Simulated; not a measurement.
¹⁹¹Ir nuclear quadrupole resonance in Sn7Ir3 at a changed volume

Cell: a COD entry, relaxed with PBE at fixed cell and then changed (volume scaled by 0.98, ions relaxed).

```cif
data_Sn7Ir3
_symmetry_space_group_name_H-M 'Im-3m'
_symmetry_Int_Tables_number 229
_cell_length_a 9.2901
_cell_length_b 9.2901
_cell_length_c 9.2901
_cell_angle_alpha 90.000
_cell_angle_beta 90.000
_cell_angle_gamma 90.000
loop_
_atom_site_label
_atom_site_type_symbol
_atom_site_symmetry_multiplicity
_atom_site_Wyckoff_symbol
_atom_site_fract_x
_atom_site_fract_y
_atom_site_fract_z
Sn1 Sn 12 d 0.2500 0.0000 0.5000
Sn7 Sn 16 f 0.1652 0.1652 0.1652
Ir Ir 12 e 0.3426 0.0000 0.0000
```

One atom of each set is listed; the run and its k-mesh use a cell of 20 atoms with edges of 8.05, 8.05, 8.05 Å.

Method: Kohn–Sham DFT, PBE, plane waves and PAW, scalar-relativistic, 420 eV cutoff, Γ-centred 5×5×5 k-points, Fermi–Dirac smearing 0.05 eV.

¹⁹¹Ir: I = 3/2, Q = 816.0 mb (year-2017 value). Static lattice, zero field.

Q: At which frequencies do the ¹⁹¹Ir NQR lines lie?

A: For I = 3/2 there is one line, ν = (|C_Q|/2)(1 + η²/3)^½.

```
site  atoms  V_zz (10²¹ V/m²)  C_Q (MHz)     η  line frequencies (MHz)
  Ir      6             -0.66      -13.0  0.00                    6.48
```

Q: And for 193Ir (I = 3/2, Q = 751.0 mb) on Ir?

A: C_Q scales with Q to -11.9 MHz, with lines at 5.96 MHz.

An axis of threefold or higher order runs through Ir, so V_zz lies along it and η is zero.

The run finds no gap above 0.1 eV (a metal, or nearly one), so the gradients can move by 10 % or more with the k-mesh. Spin–orbit coupling is left out, which by the program's warning shifts gradients at and beside heavy atoms such as Ir by some per cent, and by up to a factor of two. At this changed cell the PBE pressure is 10 GPa.

Run time: the run behind this (20 atoms in its input) took 40 s of wall time on 4 threads of Arm Neoverse V1. The command was `dft run input.yaml --threads 4 --pin off --max-ram 8192MiB --backend cpu --events-out ev --progress --plain --runs-dir out`. The host was shared, and the program was a development build.
